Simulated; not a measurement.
A crystal relaxed with r2SCAN in a plane-wave code has space group P-43m (No. 215) and a = 5.069 Å.

```json
{"atom": "Xx", "site": "1a", "x": "0.0000", "y": "0.0000", "z": "0.0000"}
{"atom": "B", "site": "4e", "x": "0.7681", "y": "0.7681", "z": "0.7681"}
{"atom": "Sb", "site": "3c", "x": "0.5000", "y": "0.5000", "z": "0.0000"}
```

The r2SCAN gap is indirect, 0.93 eV (Γ to Γ–X (0.37 of the way from Γ)), below the direct gap of 0.99 eV at Γ. HSE06 gives an indirect gap of 1.33 eV, from Γ to Γ–X (0.37 of the way from Γ); the least direct gap is 1.37 eV at Γ. Meshes: r2SCAN 6×6×6, HSE06 4×4×4. r2SCAN's ε∞ is 10.8 in all directions.

**Question.** Which element is Xx?
A. P
B. As
C. Bi
D. N

**Answer.** A. Xx is P: an ordered 8-atom cell of B₄Sb₃P on the zincblende lattice (P-43m). P has 4 B at 2.04 Å; B has 1 P at 2.04 Å and 3 Sb at 2.25 Å; Sb has 4 B at 2.25 Å.

Note: simulated data, non-magnetic, for a generated structure that need not be the stable one.

Spin-orbit coupling is left out, which matters wherever the heavy atoms make up the band edges.

Where an edge lies off the special points, it is a point of the mesh or the k point where a search put PBE's edge or least direct gap, reused for the other functionals, whose own edges may lie a little apart.

The meshes of the hybrids are coarse, so their gaps aren't converged to the digits shown.

Time and hardware: 7 timed runs behind this (inputs of 8 atoms) took 7.8 to 86 s of wall time each (median 16 s), on 4 threads of Arm Neoverse V2. Among them: r2SCAN single point, 7.8 s; PBE band structure, 7.8 s; r2SCAN relaxation, 11 s; PBE relaxation, 16 s; HSE06 single point, 85 s. Each time covers all that its run computed. The hosts were shared with other jobs. The program was a development build.
